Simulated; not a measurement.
# BaY2NiO5: one run, from forces to fields

Aim: for BaY2NiO5, a borrowed structure type, volume estimated, find gap or metal, charges, bonding, and the stress on the cell. The atoms and the cell stay fixed.

Computed, not measured: unnamed code, DFT, PBE, no spin polarisation, plane waves, PAW.

### 1 The cell

Symmetry: Immm, No. 71, orthorhombic system. Conventional cell: a = 3.743 Å, b = 5.820 Å, c = 11.420 Å, α = 90.00°, β = 90.00°, γ = 90.00°. Ba (site symmetry mmm) is surrounded by 10 O at 2.91 Å. Ni (site symmetry mmm) is surrounded by 6 O at 1.87 to 2.16 Å. Y (site symmetry mm2) has 7 O at 2.31 to 2.43 Å as nearest neighbours. O (site symmetry m) has 1 Ni at 2.16 Å and 3 Y at 2.31 to 2.43 Å and 2 Ba at 2.91 Å as nearest neighbours. O (site symmetry mmm) has 2 Ni at 1.87 Å and 2 Y at 2.31 Å as nearest neighbours.

Its coordinates follow in the input file.

It is a restart: the density comes from an earlier run on this cell.

### 2 The calculation

Contents of input.yaml:

```yaml
crystal:
  lattice:
    - [0.0, 5.819672, 0.0]
    - [3.742689, 0.0, 0.0]
    - [1.871344, 2.909836, -5.709897]
  atoms:
    - { symbol: Ba, position: [0.0, 0.0, 0.0] }
    - { symbol: Ni, position: [0.5, 0.5, 0.0] }
    - { symbol: "Y", position: [0.7026, 0.2026, 0.5948] }
    - { symbol: "Y", position: [0.2974, 0.7974, 0.4052] }
    - { symbol: O, position: [0.115, 0.356, 0.288] }
    - { symbol: O, position: [0.597, 0.356, 0.288] }
    - { symbol: O, position: [0.885, 0.644, 0.712] }
    - { symbol: O, position: [0.403, 0.644, 0.712] }
    - { symbol: O, position: [0.5, 0.0, 0.0] }
  symmetry: { tolerance: 0.0003 }
kpoints:
  mp_grid: { grid: [7, 7, 7], shift: [0, 0, 0] }
  band_path:
    path:
      - [0.0, 0.0, 0.0]
      - [0.0, 0.0, -0.5]
      - [0.0, 0.44629423, -0.27685288]
      - [0.0, 0.55370577, 0.27685288]
      - [0.0, 0.0, 0.0]
      - [0.62985255, 0.0, 0.31492627]
      - [0.37014745, 0.0, -0.31492627]
      - [0.0, 0.0, -0.5]
      - [0.0, 0.0, 0.0]
      - [0.0, 0.5, 0.0]
      - [0.5, 0.5, 0.25]
    npoints: 6
magnetization:
  spin_polarized: false
scf:
  occupations: { method: cold, width: 0.215 }
  lower_state_search: "off"
  max_iter: 200
hamiltonian:
  pseudopotentials: { kind: paw }
  xc: pbe
basis:
  ecutwfc: 420
  fft_grid_basis: typed
output:
  forces: true
  stress: true
  eigenvalues: true
  bader: true
  populations: true
  elf: true
  write_potential: true
  volumetric_format: npy
  dos:
    e_range: [-12, 8]
    de: 0.05
    projected: { site_lists: { Ba: [Ba], Ni: [Ni], O: [O], "Y": ["Y"] } }
checkpoint:
  read: saved_state
```

Standard output, shortened:

```text
Warning: checkpoint.read: basis.xc_grid differs: saved 1, current 2 (points along each axis for each point of the dense box; where the key is left out runs that use forces, runs that use the stress, dielectric runs by a finite field, finite-displacement phonons, runs of [...]
Warning: RAYON_NUM_THREADS=1 ignored (pool sized by the plan → 1); use --threads N
[...]
Pseudopotentials: kind: paw
Pseudopotential: Ba, paw, valence charge 10, recommended cutoff 420 eV (normal), Ba.paw
Pseudopotential: Ni, paw, valence charge 18, recommended cutoff 420 eV (normal), Ni.paw
Pseudopotential: Y, paw, valence charge 11, recommended cutoff 420 eV (normal), Y.paw
Pseudopotential: O, paw, valence charge 6, recommended cutoff 420 eV (normal), O.paw
Functional definition: PBE
[...]
Crystal: 9 atoms, lattice volume = 124.369 Å³
Basis set: ecut = 420 eV, 2429 PW (Γ), exchange–correlation on 80×54×90 points (8 copies of the dense FFT grid, shifted against one another)
Bands: 49, of which v1, the nominal top of the filled ones, is band 40 counted from 1 (39 counted from 0)
Symmetry: 8 space group operations
Space group: Immm (ITA 71), of the structure as read, at distance tolerance 1.5e-3 Å
k-points: 64 of 343
[...]
SCF iter   1: F=—  HF=-22335.143555 eV  |F-HF|=—  |Δ(HF+E_count)|=         —  Δρ=1.34e-2  dr2=4.81e-2  ethr=6.20e-5  ⟨swp⟩=2.0  Hψ=16950  notcnv=0
[...]
SCF iter   9: F=-22335.134458 eV  HF=-22335.134458 eV  |F-HF|=5.13e-9  |Δ(HF+E_count)|=   1.92e-9  S|Δr|=    0.00e0  Δρ=5.60e-6  dr2=1.82e-8  ethr=1.25e-10  ⟨swp⟩=11.8  Hψ=22101  notcnv=0
[...]
Free energy (F): -22335.134458 eV
[...]
E sigma→0 (E₀):  -22335.123636 eV
Entropy (-TS):   -0.032465 eV (-3.607 meV/atom)
Fermi energy:    12.329825 eV
[...]
--- Forces (eV/Å), atoms counted from 1 ---
  atom   1  Ba     0.00000000    -0.00000000     0.00000000
  atom   2  Ni     0.00000000     0.00000000     0.00000000
  atom   3  Y     -0.00000001    -0.00000000    -0.23512961
  atom   4  Y      0.00000001     0.00000000     0.23512961
  atom   5  O     -0.00000003    -0.08842650    -0.74216787
  atom   6  O     -0.00000003     0.08842650    -0.74216787
  atom   7  O      0.00000003     0.08842650     0.74216787
  atom   8  O      0.00000003    -0.08842650     0.74216787
[...]
--- Stress (GPa, compression-positive) ---
       -0.700963      -0.000000      -0.000000
       -0.000000      -1.360599       0.000000
       -0.000000       0.000000      -1.352540
  P = ⅓ Tr σ = -1.1380 GPa (-11.380 kbar)
--- Band table (eV; the first three rows and the last of 64) ---
[...]
--- Löwdin populations: 9 sites ---
  site symbol       q [e]
     0     Ba      8.1757
     1     Ni     16.9982
     2      Y     10.0393
     3      Y     10.0393
     4      O      6.8381
     5      O      6.8381
     6      O      6.8381
     7      O      6.8381
     8      O      6.8324
  spilling = 0.007031 (of n_electrons = 80.000000)
--- Bader charges: 9 sites ---
  site symbol  charge [e]  shift [e]
     0     Ba      1.5022     0.0000
     1     Ni      1.0290     0.0059
     2      Y      2.0998     0.0002
     3      Y      2.0998     0.0002
     4      O     -1.3699     0.0001
     5      O     -1.3699     0.0001
     6      O     -1.3699     0.0001
     7      O     -1.3699     0.0001
     8      O     -1.2512     0.0052
  estimated error of the sums over rays = 4.4e-4 e
```

It took 88 s on 1 thread of an x86-64 CPU, shared host; peak memory 0.68 GiB.

### 3 How far from equilibrium

Sizes of the largest forces and where they point against the nearest neighbour:

```
atom  force (eV/Å)  nearest  distance (Å)             direction
  O5         0.747      Ni2          2.16          away from it
  O6         0.747      Ni2          2.16          away from it
  O7         0.747      Ni2          2.16          away from it
  O8         0.747      Ni2          2.16          away from it
  Y3         0.235       O5          2.31  (others are as near)
  Y4         0.235       O7          2.31  (others are as near)
```

Diagonalising the stress gives -1.36, -1.35, -0.70 GPa, so P = -1.14 GPa (positive in compression).

### 4 Band structure

From bands.tsv, levels at the corners of the path, in eV from the Fermi level:

```
point  band 39  band 40  band 41  band 42  band 43  band 44
    Γ    -1.36    -0.74    -0.26     1.87     2.36     2.40
    X    -1.33    -0.55     0.08     0.83     3.02     3.40
   F2    -0.31    -0.06     1.15     1.60     2.90     3.73
   Σ0    -0.31    -0.06     1.15     1.60     2.90     3.73
    Γ    -1.36    -0.74    -0.26     1.87     2.36     2.40
   Y0    -1.21    -0.59    -0.01     1.35     2.88     3.65
   U0    -1.21    -0.59    -0.01     1.35     2.88     3.65
    X    -1.33    -0.55     0.08     0.83     3.02     3.40
    Γ    -1.36    -0.74    -0.26     1.87     2.36     2.40
    R    -0.32    -0.05     1.18     1.77     2.71     3.60
    W    -0.39    -0.05     1.08     2.22     2.91     3.76
```

The same bands between the corners:

```
distance (1/Å)  band 41  band 42
          0.00    -0.26     1.87
          0.18    -0.17     1.58
          0.37     0.00     1.03
          0.55     0.08     0.83
          0.80     0.06     1.02
          1.05     0.76     1.27
          1.30     1.15     1.60
          1.49     1.17     1.75
          1.69     1.17     1.75
          1.88     1.15     1.60
          2.19     0.85     2.12
          2.50    -0.05     2.04
          2.81    -0.26     1.87
          3.03    -0.21     2.07
          3.26    -0.11     1.85
          3.49    -0.01     1.35
          3.69    -0.07     1.61
          3.90    -0.07     1.61
          4.11    -0.01     1.35
          4.24     0.04     1.09
          4.37     0.07     0.90
          4.51     0.08     0.83
          4.69     0.00     1.03
          4.87    -0.17     1.58
          5.06    -0.26     1.87
          5.35    -0.12     1.91
          5.64     0.78     1.74
          5.94     1.18     1.77
          6.12     1.15     1.87
          6.30     1.10     2.10
          6.48     1.08     2.22
```

### 5 Density of states

Counts of states in windows (eV from the Fermi level; tetrahedra), total and projected:

```
from    to  total  Ni d   O p   Y d
-4.5  -4.0   5.68  0.48  4.31  0.60
-4.0  -3.5   3.71  0.27  2.99  0.25
-3.5  -3.0   4.56  0.15  4.00  0.20
-3.0  -2.5   3.84  0.08  3.51  0.12
-2.5  -2.0   0.16  0.00  0.15  0.00
-2.0  -1.5   0.37  0.30  0.06  0.01
-1.5  -1.0   3.59  3.00  0.46  0.07
-1.0  -0.5   1.69  1.30  0.33  0.03
-0.5   0.0   2.50  1.80  0.53  0.07
 0.0   0.5   0.85  0.57  0.23  0.02
 0.5   1.0   0.59  0.33  0.18  0.03
 1.0   1.5   0.79  0.23  0.19  0.21
 1.5   2.0   1.10  0.02  0.15  0.58
 2.0   2.5   0.60  0.01  0.08  0.31
```

### 6 Atomic charges

By element, from the tables in the log (a charge is positive for electrons lost): Löwdin charges also hold the electrons that the projection spills.

```
element  atoms  Bader charge (e)  Bader volume (Å³)  Löwdin charge (e)
     Ba      1             +1.50               23.0              +1.82
     Ni      1             +1.03                8.8              +1.00
      Y      2             +2.10               12.9              +0.96
      O      5    -1.37 to -1.25       10.7 to 14.0     -0.84 to -0.83
```

The Löwdin projection spills 0.7 % of the electrons and depends on the orbitals chosen; where it disagrees with Bader's partition, neither is an observable.

### 7 Fields in real space

Maps in the plane spanned by a and b at height 0.000 along c (axes of the input's cell), one cell: a runs left to right (18 points from zero), b bottom to top (11 points), 90° apart. Near the nuclei they are pseudo-fields.

Valence density. Ten steps from '0' (0.05 e/Å³) to '9' (46.00 e/Å³), finer at the low end (step k begins (100^(k/10) - 1)/99 of the way up):
```
122100024542000122
222100012221000122
111000011211000011
000000024542000000
000000138983100000
000000138983100000
000000024542000000
111000011211000011
222100012221000122
122100024542000122
012200135653100221
```

ELF. Ten even steps from '0' (0.00) to '9' (0.87):
```
049930598789503994
999710257875201799
997200111111100279
531001123332110013
000001135753110000
000001135753110000
531001123332110013
997200111111100279
999710257875201799
049930598789503994
009931697279613990
```

Atoms within 0.2 Å of the plane, in fractions of a and b: Ba at (0.00, 0.00), Ni at (0.50, 0.50), O at (0.50, 0.00).

At the density minimum on some short contacts:

```
contact  length (Å)  minimum at (fraction)  density (e/Å³)   ELF
 Ni2–O9       1.871   deep in a PAW sphere               –     –
  Y3–O5       2.311                   0.53           0.393  0.16
 Ba1–O9       2.910                   0.53           0.151  0.07
```

```
fraction  Ni2–O9  Y3–O5  Ba1–O9
     0.2    16.6   3.42    1.36
     0.3    4.38      2     1.1
     0.4    1.28  0.802   0.427
     0.5   0.766  0.403   0.165
     0.6    1.11  0.534   0.195
     0.7    2.31   1.28   0.556
     0.8    4.52   3.51    2.14
```

(Smooth valence density in e/Å³ at fractions of each contact.)

### 8 What came out

| quantity | value |
| --- | --- |
| largest force | 0.747 eV/Å on O |
| pressure | -1.1 GPa |
| formation energy (elements from separate runs) | -2.63 eV/atom |
| character | metal |
| density of states, mean within 0.25 eV of the Fermi level | 4.7 per eV per cell |
| Bader charges | Ba +1.50, Ni +1.03, Y +2.10, O -1.37 to -1.25 e |

In words: The cell is metallic; within 0.25 eV of the Fermi level the density of states averages 4.7 per eV per cell, mostly Ni d (69 %) and O p (23 %). For an open-shell oxide or halide, a metal at this level may be the functional's error. With forces up to 0.75 eV/Å (on O), a relaxation would move the atoms. By Bader's partition Y gives up most (+2.10 e) and O takes most (-1.35 e). Set against separate runs on the elements (Ba bcc, Ni fcc, Y hcp, O2 molecule), it forms at -2.63 eV per atom, a bound cell by that test.

Caveats: a 3d oxide or halide that comes out metallic without a U or exact exchange, which may be an insulator in nature; no spin polarisation, so a magnetic state may lie lower; wide smearing.
